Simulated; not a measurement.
Method: DFT PBE, scalar-relativistic, plane waves, PAW. Settings: cutoff 420 eV, Γ-centred meshes spaced at most about 0.3 Å⁻¹, and about 0.25 Å⁻¹ or finer for metals (2π included), Gaussian smearing. Collinear spin in cells that started with moments and kept them past the coarse steps, no spin elsewhere.

These are static total energies at zero pressure.

Two relaxed structures of WF5:

1. (no spin)

```xyz
6
Lattice="2.9941 0.0000 0.0000 -1.4970 2.5930 0.0000 0.0000 0.0000 12.4729" Properties=species:S:1:pos:R:3 pbc="T T T"
W     0.0000    0.0000    6.2364
F     0.0000    0.0000    0.0000
F     0.0000    0.0000    1.6486
F     0.0000    0.0000   10.8243
F     0.0000    0.0000    8.0536
F     0.0000    0.0000    4.4193
```

2. (site moments W 1.9; F 0.2 (×3) μB)

```xyz
6
Lattice="3.9724 0.0000 0.0000 -1.9862 3.4402 0.0000 0.0000 0.0000 5.0036" Properties=species:S:1:pos:R:3 pbc="T T T"
W     0.0000    0.0000    0.0000
F     0.9931    1.7201    2.5018
F    -0.9931    1.7201    2.5018
F     1.9862    0.0000    2.5018
F     1.9862    1.1467    0.0000
F     0.0000    2.2935    0.0000
```

**Question.** Which form is favoured at zero pressure, and by what margin per atom?

**Answer.** Cell 1 is lower, by 0.32 eV/atom. Cell 1 has space group P6/mmm (No. 191), 16.1 Å³/atom and no gap on its mesh; cell 2 has space group P6/mmm (No. 191), 11.4 Å³/atom and no gap. Counting F atoms around W (those within 1.25 times the shortest such distance or 1.15 times the sum of covalent radii), cell 1 has W 2 and cell 2 has W 6. Their magnetic states differ too. In cell 1, W is surrounded by 2 F at 1.82 Å; F on a site of symmetry 6/mmm has 2 F at 1.65 Å (long contacts); F on a site of symmetry 6mm is surrounded by 1 F at 1.65 Å (long contacts); 1 more site not described. In cell 2, around W lie 6 F at 2.29 Å; F on a site of symmetry mmm is surrounded by 4 F at 1.99 Å and 4 F at 2.75 Å (long contacts); around F on a site of symmetry -6m2 lie 3 W at 2.29 Å, 3 F at 2.29 Å and 6 F at 2.75 Å. Both come from invented guesses. A third cell relaxed alike, in I4/m, lies 1.87 eV/atom below the lower of the two.

No dispersion correction is applied, so the spacing and binding between layers, chains or molecules are poorly described (P6/mmm at 16.1 Å³/atom, P6/mmm at 11.4 Å³/atom), and this can change margins and order among such cells. These runs have no spin–orbit coupling, which can matter for W. In P6/mmm at 16.1 Å³/atom an odd number of electrons in the primitive cell allows no gap without spin; a larger cell or a magnetic state could open one. A magnetic state wasn't ruled out in cells without spin, among them P6/mmm at 16.1 Å³/atom. The magnetic state reached may not be the lowest. Cells relaxed within their symmetry can be saddle points. Some types were kept out of the candidates beforehand, so the set may lack a known form.

The preference for cell 1 ranks two poor arrangements of WF5 and doesn't identify its ground state, since the I4/m cell lies 1.87 eV/atom lower still. Tungsten pentafluoride is known as fluorine-bridged tetramers with octahedral W(V), and neither hexagonal cell resembles that. Relaxation within the imposed symmetry probably kept both from rearranging.

The large penalty fits the chemistry: W–F bonds are strong and F–F bonds weak, yet both cells leave fluorine in close contact with fluorine. In cell 1, three of the five F atoms form a linear F₃ unit not bonded to tungsten, so the metal is underoxidised. Cell 2 binds W only through stretched contacts at 2.29 Å and crowds F atoms to 1.99 Å. Its W moment of 1.9 μB exceeds what a single d electron would give, which also suggests incomplete oxidation. Cell 1 is probably favoured by its two short W–F bonds and by W–W bonding within the layer. The missing gaps therefore say little about real WF5.

Timing: 3 of the runs behind this (PBE cell relaxation; inputs of 6 atoms) needed 58 s to 1.8 min of wall time each, on one thread of Intel Xeon 6975P-C (Granite Rapids). Launch command: `dft run input.yaml --threads 1 --pin off --max-ram 2560MiB --backend cpu --events-out ev --progress --plain --runs-dir out`. The hosts were shared with other jobs. The program was a development build.
